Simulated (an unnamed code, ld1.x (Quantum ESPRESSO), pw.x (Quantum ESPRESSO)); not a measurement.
**Equation-of-state test of one TM potential (iridium)**

iridium (Ir), norm-conserving Troullier–Martins (Kleinman–Bylander form), made with ld1.x (Quantum ESPRESSO) 7.5 (PBE, scalar-relativistic). Core [Xe] 4f14, reference 5d7 6s1 6p1. Waves: 6p (bound): rc 2.40 bohr; 5d (bound): rc 1.30 bohr; 6s (bound): rc 2.55 bohr. Local part: the s channel. Core correction: none.

Atomic tests: cutoffs needed: 40 Ry and 70 Ry (the cutoffs (Ry, on a coarse ladder) from which the occupation-weighted sum of valence levels, in a spherical-Bessel basis at the reference potential, stays within 10 and 1 mRy of its value at 400 Ry); ghost test: no extra level below or beside the all-electron valence levels (p, d, s, f tested) (spherical-Bessel basis up to 400 Ry, 20 bohr box); largest excitation error: -83 meV (all-electron minus pseudo) for 5d8 6s0 6p0, out of 7 test configurations.

Crystal test: diamond Ir in pw.x 7.5, no spin, 8³ k-points, Fermi–Dirac smearing 0.01 Ry, cutoffs 85/340 Ry. The reference is all-electron LAPW (unnamed code) with the same functional, mesh and smearing; V0 and B0 come from Birch–Murnaghan fits to the pressures at five volumes. Errors are pseudo minus all-electron; Δ is the rms difference of the E(V) curves that follow from these fits, minima aligned, over ±6 % about the mean V0. Mesh and smearing are coarse, so the numbers serve the comparison and aren't converged zero-temperature values; the lattice is a test structure that the element need not adopt.

| V (Å³/atom) | P all-electron (GPa) | P pseudo (GPa) |
| --- | --- | --- |
| 20.480 | 11.23 | 20.73 |
| 21.019 | 5.43 | 14.10 |
| 21.558 | 0.45 | 8.36 |
| 22.097 | -3.84 | 3.40 |
| 22.636 | -7.51 | -0.89 |

All-electron: a0 = 5.571 Å (V0 = 21.61 Å³/atom), B0 = 182.3 GPa.

Pseudopotential: mean pressure error (GPa): +7.99; a0 (Å): 5.648; a0 error (%): +1.38; B0 error (%): -5.5; Δ (meV/atom): 35.2. The largest radius (2.55 bohr) exceeds half the bond length (2.28 bohr), so the spheres overlap, which is one possible source of error among others. This is a poor potential for the solid.

Problem. At the middle volume, how do free energy and pressure move when the wave cutoff is lowered (ecutrho kept at four times it)?

Solution.

```
cutoff (Ry)  shift of F (meV/atom)  shift of P (GPa)
         38                  +95.7             -2.53
         51                  +62.6             -0.76
         68                   +9.6             -0.54
```

The run at the middle volume (29 k-points, 8 iterations) took about 29 s on one core of a shared host (Neoverse-V1, 32 threads, 247 GiB, load 16).
